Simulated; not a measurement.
Structure: B4Sb3P as one 8-atom ordering (I-42m) on the zincblende lattice, at its r2SCAN minimum. The symmetry is I-42m (No. 121, tetragonal); a = 5.069 Å, c = 10.103 Å in the conventional setting, 16.23 Å³ an atom. P has 4 B at 1.99 Å; B has 1 P at 1.99 Å and 3 Sb at 2.25–2.30 Å; Sb has 4 B at 2.25 Å; Sb has 4 B at 2.30 Å.

```cif
data_structure
_symmetry_space_group_name_H-M 'I-42m'
_symmetry_Int_Tables_number 121
_cell_length_a 5.0694
_cell_length_b 5.0694
_cell_length_c 10.1027
_cell_angle_alpha 90.000
_cell_angle_beta 90.000
_cell_angle_gamma 90.000
_cell_volume 259.63
loop_
_atom_site_label
_atom_site_type_symbol
_atom_site_symmetry_multiplicity
_atom_site_Wyckoff_symbol
_atom_site_fract_x
_atom_site_fract_y
_atom_site_fract_z
_atom_site_occupancy
P1 P 2 a 0.00000 0.00000 0.00000 1
B1 B 8 i 0.27610 0.27610 0.38367 1
Sb1 Sb 4 d 0.50000 0.00000 0.25000 1
Sb2 Sb 2 b 0.50000 0.50000 0.00000 1
```

4 runs of a PAW code on this cell differ in the functional (and in the settings that go with it). Levels are in eV from each run's valence top; v1 is the last filled band, c1 the first empty one.

Run A, mean stress -1.6 GPa (compression positive):
```tsv
point	v5	v3	v1	c1	c2	c3
Γ	-3.97	-0.08	0.00	1.98	2.56	4.48
X	-2.26	-1.51	-1.15	3.19	3.85	3.86
P	-2.96	-2.09	-1.18	3.59	3.87	4.94
N	-3.70	-3.29	-1.56	4.08	4.38	4.61
M	-3.24	-2.74	-2.25	2.20	2.20	2.45
S	-4.28	-3.15	-1.34	2.35	4.10	4.67
```

Run B, mean stress -1.5 GPa (compression positive):
```tsv
point	v5	v3	v1	c1	c2	c3
Γ	-3.91	-0.08	0.00	1.32	1.90	3.82
X	-2.22	-1.47	-1.12	2.52	3.18	3.20
P	-2.90	-2.05	-1.16	2.92	3.20	4.26
N	-3.64	-3.23	-1.53	3.41	3.71	3.92
M	-3.18	-2.70	-2.21	1.54	1.54	1.80
S	-4.20	-3.10	-1.31	1.71	3.43	3.98
```

Run C, mean stress 0.0 GPa (compression positive):
```tsv
point	v5	v3	v1	c1	c2	c3
Γ	-3.78	-0.08	0.00	0.91	1.48	3.22
X	-2.16	-1.45	-1.10	2.02	2.64	2.64
P	-2.83	-2.01	-1.13	2.42	2.62	3.71
N	-3.52	-3.14	-1.53	2.95	3.17	3.41
M	-3.10	-2.64	-2.16	1.14	1.14	1.32
S	-4.05	-3.01	-1.30	1.28	2.94	3.48
```

Run D, mean stress +1.3 GPa (compression positive):
```tsv
point	v5	v3	v1	c1	c2	c3
Γ	-3.57	-0.08	0.00	0.79	1.27	3.07
X	-2.03	-1.35	-1.02	1.81	2.39	2.42
P	-2.67	-1.89	-1.05	2.21	2.38	3.42
N	-3.34	-2.97	-1.43	2.72	2.95	3.14
M	-2.92	-2.48	-2.02	1.00	1.00	1.19
S	-3.84	-2.83	-1.21	1.14	2.68	3.22
```

Q: Match the runs to PBE, r2SCAN, HSE06, PBE0.

A: A is PBE0, B is HSE06, C is r2SCAN, D is PBE. In order of the gap: PBE 0.75, r2SCAN 0.88, HSE06 1.30, PBE0 1.96 eV. The stress vanishes for r2SCAN, which relaxed the cell.

The cell comes from a prototype generator: it can be a known phase or a hypothetical one. Spin polarisation is off.

No spin-orbit coupling is included; it can move band edges with weight on the heavy atoms by tenths of an eV.

The program warns that its thresholds are loose for a hybrid's stress.

The meshes of the hybrids are coarse, so their gaps aren't converged to the digits shown.

Wall time of the runs with 8 atoms in the input: PBE band structure, 16 s; r2SCAN single point, 21 s; PBE relaxation, 30 s; r2SCAN relaxation, 40 s; HSE06 single point, 2.2 min; PBE0 single point, 2.3 min. They ran on 4 threads of Arm Neoverse V1. Launch command: `dft run input.yaml --threads 4 --pin off --max-ram 6451MiB --backend cpu --events-out ev --progress --plain --runs-dir out`. The times give a sense of scale, and aren't a controlled comparison. The hosts were shared, so the times are rough. The program was a development build.
